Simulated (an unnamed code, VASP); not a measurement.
# Si24H8S: VASP beside the unnamed code, part 2 of 2

Aim: how closely do two programs agree when they are given the same cell, functional and k mesh? Of the first pair: The cell is taken from a series of runs on this material, whose earlier steps may have relaxed, scaled, displaced or heated it; both programs get it as it stands.

VASP 6.6.1 and the unnamed code.

So far: Starting point; VASP: single point, PBE, pair 1; the unnamed code: single point, PBE, pair 1; Differences.

## Step 5: unnamed code: relaxation, PBE

Level of this step: the unnamed code beside VASP: Kohn-Sham DFT, plane waves, PBE (unnamed code).

The two programs are compared at the cell with which this relaxation starts, whose forces are those of its first step.

The structure compared here is the start of the unnamed-code relaxation; VASP solves that cell, so the two are compared at the walk's first step.

File input.yaml:

```yaml
crystal:
  lattice:
    - [7.6791796437, 0.0, 0.0]
    - [3.8395898218, 6.6503646517, 0.0]
    - [0.0, 0.0, 24.9237769138]
  atoms:
    - { symbol: H, position: [0.169288916, 0.0, 0.719143691] }
    - { symbol: S, position: [0.0, 0.0, 0.707106992] }
    - { symbol: H, position: [0.5, 0.0, 0.677416468] }
    - { symbol: H, position: [0.0, 0.5, 0.677416468] }
    - { symbol: H, position: [0.5, 0.5, 0.677416468] }
    - { symbol: Si, position: [0.0, 0.0, 0.622448876] }
    - { symbol: Si, position: [0.5, 0.0, 0.622448876] }
    - { symbol: Si, position: [0.0, 0.5, 0.622448876] }
    - { symbol: Si, position: [0.5, 0.5, 0.622448876] }
    - { symbol: Si, position: [0.833333333, 0.333333333, 0.591002879] }
    - { symbol: Si, position: [0.333333333, 0.333333333, 0.591002879] }
    - { symbol: Si, position: [0.833333333, 0.833333333, 0.591002879] }
    - { symbol: Si, position: [0.333333333, 0.833333333, 0.591002879] }
    - { symbol: Si, position: [0.833333333, 0.333333333, 0.496664891] }
    - { symbol: Si, position: [0.333333333, 0.333333333, 0.496664891] }
    - { symbol: Si, position: [0.833333333, 0.833333333, 0.496664891] }
    - { symbol: Si, position: [0.333333333, 0.833333333, 0.496664891] }
    - { symbol: Si, position: [0.166666667, 0.166666667, 0.465218895] }
    - { symbol: Si, position: [0.666666667, 0.166666667, 0.465218895] }
    - { symbol: Si, position: [0.166666667, 0.666666667, 0.465218895] }
    - { symbol: Si, position: [0.666666667, 0.666666667, 0.465218895] }
    - { symbol: Si, position: [0.166666667, 0.166666667, 0.370880907] }
    - { symbol: Si, position: [0.666666667, 0.166666667, 0.370880907] }
    - { symbol: Si, position: [0.166666667, 0.666666667, 0.370880907] }
    - { symbol: Si, position: [0.666666667, 0.666666667, 0.370880907] }
    - { symbol: Si, position: [0.0, 0.0, 0.339434911] }
    - { symbol: Si, position: [0.5, 0.0, 0.339434911] }
    - { symbol: Si, position: [0.0, 0.5, 0.339434911] }
    - { symbol: Si, position: [0.5, 0.5, 0.339434911] }
    - { symbol: H, position: [0.0, 0.0, 0.280856309] }
    - { symbol: H, position: [0.5, 0.0, 0.280856309] }
    - { symbol: H, position: [0.0, 0.5, 0.280856309] }
    - { symbol: H, position: [0.5, 0.5, 0.280856309] }
kpoints:
  mp_grid: { grid: [3, 3, 1] }
scf:
  occupations: { method: fermi_dirac, width: 0.02 }
  n_extra_bands: 23
hamiltonian:
  xc: pbe
  pseudopotentials: { kind: paw, paw: { folder: soft_1 } }
output:
  forces: true
  write_potential: true
  volumetric_format: []
efield:
  axis: 3
  dipole_correction: true
relax:
  f_tol: 0.03
  max_steps: 70
  constraints: [{ sites: [21, 22, 23, 24, 25, 26, 27, 28, 29, 30, 31, 32] }]
```

Launch:

```sh
> dft run input.yaml --threads 4 --pin off --max-ram 11264MiB --backend cpu --events-out ev --progress --plain --runs-dir out
```

Numbers of over 12 decimals in the logs are rounded to 6 here.

Output:

```text
[...]
Crystal: 33 atoms, lattice volume = 1272.841 Å³
Basis set: ecut = 420 eV, 24809 PW (Γ), exchange–correlation on 108×108×360 points (8 copies of the dense FFT grid, shifted against one another)
Bands: 78, of which v1, the nominal top of the filled ones, is band 55 counted from 1 (54 counted from 0)
Symmetry: 1 space group operations
[...]
- { symbol: Si, position: [0.0, 0.0, 0.339435] }
    - { symbol: Si, position: [0.5, 0.0, 0.339435] }
    - { symbol: Si, position: [0.0, 0.5, 0.339435] }
    - { symbol: Si, position: [0.5, 0.5, 0.339435] }
    - { symbol: H, position: [0.0, 0.0, 0.280856309] }
    - { symbol: H, position: [0.5, 0.0, 0.280856309] }
    - { symbol: H, position: [0.0, 0.5, 0.280856309] }
    - { symbol: H, position: [0.5, 0.5, 0.280856309] }
[key lines of the parts left out:]
SCF converged after 7 iterations
Free energy (F): -16288.254161 eV
Fermi energy:    0.148109 eV
Dipole field:    D = -0.010248 V/Å  (p = -0.072088 e·Å, saw-weighted, corrected)
Work function:   Φ+ = 4.3780 eV   Φ− = 4.1226 eV
```

Elapsed: 74 s, on 4 threads of Intel Xeon Platinum 8559C (Emerald Rapids), shared host; peak memory 2.3 GiB.

## Step 6: VASP: single point, PBE, start cell, pair 2

The same cell, functional, mesh and smearing now go to VASP, with its own data sets.

File INCAR:

```
SYSTEM = Si24H8S
PREC = Accurate
ENCUT = 400
EDIFF = 1E-06
NELM = 120
ISMEAR = -1
SIGMA = 0.02
LREAL = Auto
ALGO = Normal
GGA = PE
NBANDS = 80
LORBIT = 11
LWAVE = .FALSE.
LCHARG = .FALSE.
ISIF = 2
LDIPOL = .TRUE.
IDIPOL = 3
DIPOL = 0.5 0.5 0.488
LVHAR = .TRUE.
LASPH = .TRUE.
GGA_COMPAT = .FALSE.
EFERMI = MIDGAP
NELMDL = -8
KPAR = 4
```

File POSCAR:

```
Si24H8S
1.0
    7.6791796437      0.0000000000      0.0000000000
    3.8395898218      6.6503646517      0.0000000000
    0.0000000000      0.0000000000     24.9237769138
H S Si
8 1 24
Direct
    0.1692889163      0.0000000000      0.7191436941
    0.5000000232      0.0000000000      0.6774164710
    0.0000000361      0.4999999510      0.6774164710
    0.5000000593      0.4999999510      0.6774164710
    0.0000000000      0.0000000000      0.2808563094
    0.5000000232      0.0000000000      0.2808563094
    0.0000000361      0.4999999510      0.2808563094
    0.5000000593      0.4999999510      0.2808563094
    0.0000000000      0.0000000000      0.7071069951
    0.0000000000      0.0000000000      0.6224488790
    0.5000000232      0.0000000000      0.6224488790
    0.0000000361      0.4999999510      0.6224488790
    0.5000000593      0.4999999510      0.6224488790
    0.8333333961      0.3333333007      0.5910028825
    0.3333333729      0.3333333007      0.5910028825
    0.8333333570      0.8333334020      0.5910028825
    0.3333333338      0.8333334020      0.5910028825
    0.8333333961      0.3333333007      0.4966648932
    0.3333333729      0.3333333007      0.4966648932
    0.8333333570      0.8333334020      0.4966648932
    0.3333333338      0.8333334020      0.4966648932
    0.1666666864      0.1666666503      0.4652188968
    0.6666667096      0.1666666503      0.4652188968
    0.1666667225      0.6666666013      0.4652188968
    0.6666667457      0.6666666013      0.4652188968
    0.1666666864      0.1666666503      0.3708809075
    0.6666667096      0.1666666503      0.3708809075
    0.1666667225      0.6666666013      0.3708809075
    0.6666667457      0.6666666013      0.3708809075
    0.0000000000      0.0000000000      0.3394349111
    0.5000000232      0.0000000000      0.3394349111
    0.0000000361      0.4999999510      0.3394349111
    0.5000000593      0.4999999510      0.3394349111
```

File KPOINTS:

```
Automatic mesh
0
Gamma
3 3 1
0 0 0
```

The projector-augmented-wave data sets are H, S and Si (PBE family, release 64).

Launch:

```sh
> mpirun -np 4 vasp_std
```

Output:

```text
[... set-up lines as in an earlier step ...]
 entering main loop
       N       E                     dE             d eps       ncg     rms          rms(c)
DAV:   1     0.465273247922E+03    0.46527E+03   -0.31904E+04   800   0.833E+02
DAV:   2    -0.111294557439E+03   -0.57657E+03   -0.55375E+03  1096   0.176E+02
DAV:   3    -0.163685307418E+03   -0.52391E+02   -0.51675E+02   944   0.527E+01
DAV:   4    -0.165692824030E+03   -0.20075E+01   -0.19998E+01  1136   0.122E+01
[...]
DAV:  33    -0.160516671329E+03   -0.39833E-05   -0.15683E-07   736   0.857E-04    0.214E-03
DAV:  34    -0.160516673143E+03   -0.18144E-05   -0.99361E-08   704   0.759E-04    0.943E-04
DAV:  35    -0.160516673383E+03   -0.23960E-06   -0.27173E-08   560   0.442E-04
   1 F= -.16051667E+03 E0= -.16051667E+03  d E =-.891476E-12
```

OUTCAR, selected parts (step 6):

```text
  Total        6.0211637      5.4577718     19.9099758     -0.0357125     -0.3813677     -0.5933951
  in kB        7.5790868      6.8699221     25.0615064     -0.0449528     -0.4800432     -0.7469309
  external PRESSURE =      13.1701717 kB  Pullay stress =       0.0000000 kB

 POSITION                                       TOTAL-FORCE (eV/Angst)
 -----------------------------------------------------------------------------------
      1.30000      0.00000     17.92378         0.530328      0.024099     -0.187208
      3.83959      0.00000     16.88378         0.004034     -0.004573      2.916936
      1.91979      3.32518     16.88378        -0.003602      0.001549      2.875965
      5.75938      3.32518     16.88378         0.003594     -0.001275      2.876786
      0.00000      0.00000      7.00000        -0.000309     -0.001630     -0.769571
      3.83959      0.00000      7.00000         0.000137      0.001094     -0.770707
      1.91979      3.32518      7.00000         0.000741      0.001130     -0.769485
      5.75938      3.32518      7.00000         0.001484      0.002295     -0.767940
      0.00000      0.00000     17.62378        -0.840767     -0.107772      1.101049
      0.00000      0.00000     15.51378         0.345765      0.077416     -0.873056
      3.83959      0.00000     15.51378        -0.021128      0.043327     -2.917359
      1.91979      3.32518     15.51378         0.012305     -0.029419     -2.835692
      5.75938      3.32518     15.51378        -0.009914     -0.015521     -2.838595
      7.67918      2.21679     14.73002        -0.008761      0.044016      0.006212
[...]
-----------------------------------------------------------------------------------
    total drift:                               -0.000047     -0.000020     -0.016266

  FREE ENERGIE OF THE ION-ELECTRON SYSTEM (eV)
  ---------------------------------------------------
  free  energy   TOTEN  =      -160.5166733828 eV

  energy  without entropy=     -160.5166733828  energy(sigma->0) =     -160.51667338

[... 2 parts as in an earlier step ...]

[... 1 further part left out ...]
[key lines of the parts left out:]
E-fermi :  -0.0040
```

## Step 7: Comparison

Forces on 9 of the 33 atoms, those with the largest forces and the largest differences (eV/Å; atoms numbered as in POSCAR):

```csv
atom,"unnamed code x, y, z","VASP x, y, z"
H1,"0.570, 0.024, -0.177","0.530, 0.024, -0.187"
H2,"0.004, -0.005, 2.918","0.004, -0.005, 2.917"
H3,"-0.004, 0.001, 2.875","-0.004, 0.002, 2.876"
H4,"0.004, -0.001, 2.876","0.004, -0.001, 2.877"
S9,"-0.880, -0.108, 1.126","-0.841, -0.108, 1.101"
Si10,"0.346, 0.078, -0.910","0.346, 0.077, -0.873"
Si11,"-0.021, 0.044, -2.920","-0.021, 0.043, -2.917"
Si12,"0.013, -0.030, -2.837","0.012, -0.029, -2.836"
Si13,"-0.011, -0.016, -2.840","-0.010, -0.016, -2.839"
```

The forces differ by 7.3 meV/Å r.m.s., which is 1.0 % of the r.m.s. force of 0.766 eV/Å (both taken over all components). Where the cell holds vacuum, a pressure given here is an average over it and none of the material.

## Step 8: unnamed code: relaxation, PBE

This run makes the geometry at which the two programs are then compared.

The structure compared here is the end of the unnamed-code relaxation.

This is the run of step 5 again, met here at its other cell.

## Step 9: VASP: single point, PBE, relaxed atoms in a fixed cell, pair 3

The same cell, functional, mesh and smearing now go to VASP, with its own data sets.

INCAR, as its differences from that of step 6:

```diff
@@ -17,3 +17,3 @@
 IDIPOL = 3
-DIPOL = 0.5 0.5 0.488
+DIPOL = 0.5 0.5 0.489
 LVHAR = .TRUE.
```

File POSCAR:

```
Si24H8S
1.0
    7.6791796437      0.0000000000      0.0000000000
    3.8395898218      6.6503646517      0.0000000000
    0.0000000000      0.0000000000     24.9237769138
H S Si
8 1 24
Direct
    0.0956560827      0.0804751186      0.7194890831
    0.4981500514      0.9992776121      0.6838175509
    0.0000843032      0.4972181675      0.6839060261
    0.5006386351      0.4993100613      0.6843206081
    0.0000000000      0.0000000000      0.2808563090
    0.5000000000      0.0000000000      0.2808563090
    0.0000000000      0.5000000000      0.2808563090
    0.5000000000      0.5000000000      0.2808563090
    0.9889829805      0.9861838489      0.7105873502
    0.9998848535      0.9988525757      0.6235180346
    0.4990162576      0.9993005358      0.6234577750
    0.0000662501      0.4982944532      0.6235581939
    0.5000064838      0.4988179165      0.6240862431
    0.8323541313      0.3328225607      0.5923812009
    0.3333861759      0.3328114667      0.5926099916
    0.8327945985      0.8319441051      0.5926222914
    0.3337374727      0.8312232712      0.5923564407
    0.8333776423      0.3335103134      0.4975907828
    0.3334095046      0.3331227711      0.4978062532
    0.8335913886      0.8336718107      0.4977091056
    0.3332888425      0.8334303517      0.4975572717
    0.1666592509      0.1667794953      0.4655768340
    0.6665844708      0.1669871442      0.4656135666
    0.1669468946      0.6664131074      0.4656285020
    0.6668084400      0.6668853787      0.4655714323
    0.1666666670      0.1666666670      0.3708809070
    0.6666666670      0.1666666670      0.3708809070
    0.1666666670      0.6666666670      0.3708809070
    0.6666666670      0.6666666670      0.3708809070
    0.0000000000      0.0000000000      0.3394349110
    0.5000000000      0.0000000000      0.3394349110
    0.0000000000      0.5000000000      0.3394349110
    0.5000000000      0.5000000000      0.3394349110
```

KPOINTS is that of step 6.

Launch:

```sh
> mpirun -np 4 vasp_std
```

Output:

```text
[... set-up lines as in an earlier step ...]
 entering main loop
       N       E                     dE             d eps       ncg     rms          rms(c)
[... 34 cycles as in an earlier step ...]
   1 F= -.16113050E+03 E0= -.16113050E+03  d E =-.436856E-12
```

Hardware: 4 MPI ranks of AMD EPYC 9R45 (Zen 5), shared host.

From OUTCAR (step 9):

```text
[... 6 parts as in an earlier step ...]

[... 1 further part left out ...]
[key lines of the parts left out:]
E-fermi :  -0.0269
```

## Step 10: Side by side

The two programs side by side:

```csv
quantity,unnamed code,VASP,difference
gap on the k mesh (eV),1.109,1.110,-0.001
```

Forces on 10 of the 33 atoms, those with the largest forces and the largest differences (eV/Å; atoms numbered as in POSCAR):

```csv
atom,"unnamed code x, y, z","VASP x, y, z"
H1,"-0.002, 0.002, -0.001","-0.035, -0.016, -0.009"
H5,"0.000, 0.000, -0.773","0.000, 0.000, -0.770"
H6,"0.000, 0.001, -0.774","0.000, 0.001, -0.771"
H7,"0.000, -0.001, -0.774","0.000, -0.001, -0.771"
S9,"0.001, 0.002, -0.006","0.037, 0.022, -0.025"
Si10,"0.003, -0.003, 0.001","0.001, -0.004, 0.026"
Si30,"0.000, 0.000, 0.852","0.000, 0.000, 0.851"
Si31,"0.000, -0.002, 0.845","0.000, -0.002, 0.844"
Si32,"-0.001, 0.002, 0.844","-0.001, 0.002, 0.843"
Si33,"0.000, 0.000, 0.853","0.000, 0.001, 0.852"
```

The forces differ by 6.5 meV/Å r.m.s., which is 2.8 % of the r.m.s. force of 0.231 eV/Å (both taken over all components). A gap on the mesh is an upper bound, since the band edges may lie between its points. Where the cell holds vacuum, a pressure given here is an average over it and none of the material.

## Step 11: Summary of results

```
r.m.s. force difference (single point, PBE, pair 1)                                : 2.8 % of the r.m.s. force
r.m.s. force difference (single point, PBE, start cell, pair 2)                    : 0.96 % of the r.m.s. force
r.m.s. force difference (single point, PBE, relaxed atoms in a fixed cell, pair 3) : 2.8 % of the r.m.s. force
```

In words: The r.m.s. force difference is 2.8 % of the r.m.s. force (single point, PBE, pair 1), within the 3 % picked in this series as the mark of a large difference. Pairs 1 and 3 hold one cell, so they aren't independent. Such differences can come from data sets, numerical settings and the points named under the comparisons, not from the functional's error against experiment.

[Lines on the potential files, build, host, timing and source positions are cut from VASP's logs without a mark.]

[Logs are printed without paths, hosts, clocks, repeated set-up lines and the standing remarks that a program may print on its own settings, such as how far it seeks lower states.]

[Hosts, paths, dates, database ids (printed as entryN), source tags and the programs' standing remarks are cut or masked in the printed files.]

[VASP runs that did not converge can be left out without a line of their own.]
